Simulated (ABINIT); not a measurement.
Runs of ABINIT 10.8.3 (patched build) on TiAs. It takes space group F-43m (No. 216, cubic). Conventional cell: a = 5.763 Å, b = 5.763 Å, c = 5.763 Å, α = 90.00°, β = 90.00°, γ = 90.00°. Ti (site symmetry -43m) has 4 As at 2.50 Å as nearest neighbours. As (site symmetry -43m) has 4 Ti at 2.50 Å as nearest neighbours. The cell was built by a generator and needn't be a form met in nature.

```csv
task,level,potentials or basis,cell,k mesh,cutoff (eV),fine-grid cutoff,stop of the response cycle (tolvrs),acoustic sum rule (asr),cutoff smearing ecutsm (Ha),gap on the mesh (eV),pressure (GPa)
single point,PBE+D3,JTH PAW PBE v2.0 sp,cell relaxed,6 × 6 × 6,408,816.342 eV,-,-,-,none,0.0
single point,PBE+D3(BJ),JTH PAW PBE v2.0,as given,6 × 6 × 6,408,816.342 eV,-,-,-,none,-2.8
phonons,PBE+D3(BJ),JTH PAW PBE v2.0,as given,"4 × 4 × 4, with 4 shifts",408,816.342 eV,1e-08,2,-,-,(a)
phonons,PBE+D3,JTH PAW PBE v2.0 sp,cell relaxed at zero pressure by an earlier run,"4 × 4 × 4, with 4 shifts",408,816.342 eV,1e-09,2,0.5,-,0.1
single point,PBE+D2,SG15 NC PBE v1.2,cell relaxed,6 × 6 × 6,707,-,-,-,-,none,0.0
```

Alike in all rows: no spin polarisation; smearing fermi-dirac 0.05 eV.

**Question.** Estimate the missing entries.

**Answer.** (a) -2.7.

Caveats: pairwise dispersion overbinds metals, which lowers pressure and volume (some runs); this set keeps more shells in the core, which shifts pressures and gaps (some runs); the mesh is coarse for a metal's response (some runs).

A k mesh can miss the band edges, and the runs leave out spin-orbit coupling on As.

A gap of «none» marks a metal or a gap under the smearing width.

The runs don't all hold the same shells in valence.

Wall times: PBE+D3 single point (2 atoms), 9.9 s; PBE+D2 single point (2 atoms), 13 s; PBE+D3(BJ) single point (2 atoms), 15 s; PBE+D3 phonon run, 2.6 min; PBE+D3(BJ) phonon run, 3.8 min. They ran on one thread of Arm Neoverse V1. This isn't a like-for-like benchmark. The hosts were shared, so the times are rough.
